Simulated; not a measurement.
## CmSe2 in the CdI2-type structure

Method: PBE, scalar-relativistic; collinear spin; PAW, 420 eV, Γ-centred 10×10×6 mesh, 0.05 eV Gaussian smearing; PAW files: the program's generated set soft_2.

```yaml
crystal:
  lattice:
    - [4.23584, 0.00000, 0.00000]
    - [-2.11792, 3.66834, 0.00000]
    - [0.00000, 0.00000, 6.35027]
  atoms:
    - { symbol: Cm, position: [0.00000, 0.00000, 0.00000] }
    - { symbol: Se, position: [0.33333, 0.66667, 0.23254] }
    - { symbol: Se, position: [0.66667, 0.33333, 0.76746] }
```

The start was a prototype's sites filled with these elements. The Crystallography Open Database lists the compound in space group P4/nmm, so this is a trial structure.

Magnetic state: ferromagnetic, site spin moments Cm 6.44; Se -0.28 μB.

The geometry was relaxed with PBE and stays fixed; the gap of the first row includes a band path, the others are on their meshes. A negative pressure means that the level wants a smaller cell.

| level | k-mesh | gap (eV) | P (GPa) | largest spin moment (μB) | f electrons (Löwdin) | rough cost (core-min) |
| --- | --- | --- | --- | --- | --- | --- |
| PBE | 10×10×6 | metal | 0.0 | 6.44 | 7.18 | – |
| PBE with spin–orbit coupling, moments started along [001] | 10×10×6 | metal | -0.7 | 5.60 | 7.14 | 6 |
| r²SCAN | 10×10×6, 500 eV | metal | 0.1 | 6.60 | 7.12 | 2 |
| PBEsol | 10×10×6 | metal | -2.6 | 6.41 | 7.18 | – |

(1) Give the gap, the largest spin moment and the pressure for LDA (10×10×6).

Answer:

(1) Gap zero (metallic), pressure -4.3 GPa, largest spin moment 6.37 μB.

**Reading the ladder.**

The pressures rise from LDA over PBEsol to PBE. The gradient terms favour an uneven density and so weaken the binding; PBEsol's are smaller than PBE's, and LDA has none.

Site moments are integrated over atomic spheres, and over Gaussian weights of 0.5 Å with spin–orbit coupling, which catches less, so rows with and without it don't compare exactly; the coupling itself also lowers spin moments.

Without a U the 5f levels of Cm lie too near the Fermi level, so their share of the states there, and what hangs on it, is overstated. The structure is built of weakly bound layers, and this functional has no dispersion term, so their spacing and all that hangs on it (volume, the soft elastic constants, low modes, dielectric constants) are poorly given.

Levels after the first row that show no cost went on from its state.

Pressures are a third of the stress tensor's trace; costs are rough, on shared cores.

A lower state of the open shells can't be excluded.

Hardware used for the timed runs behind this: 2 threads of Arm Neoverse V1 (where recorded). Some hosts were shared with other jobs. The program was a development build.
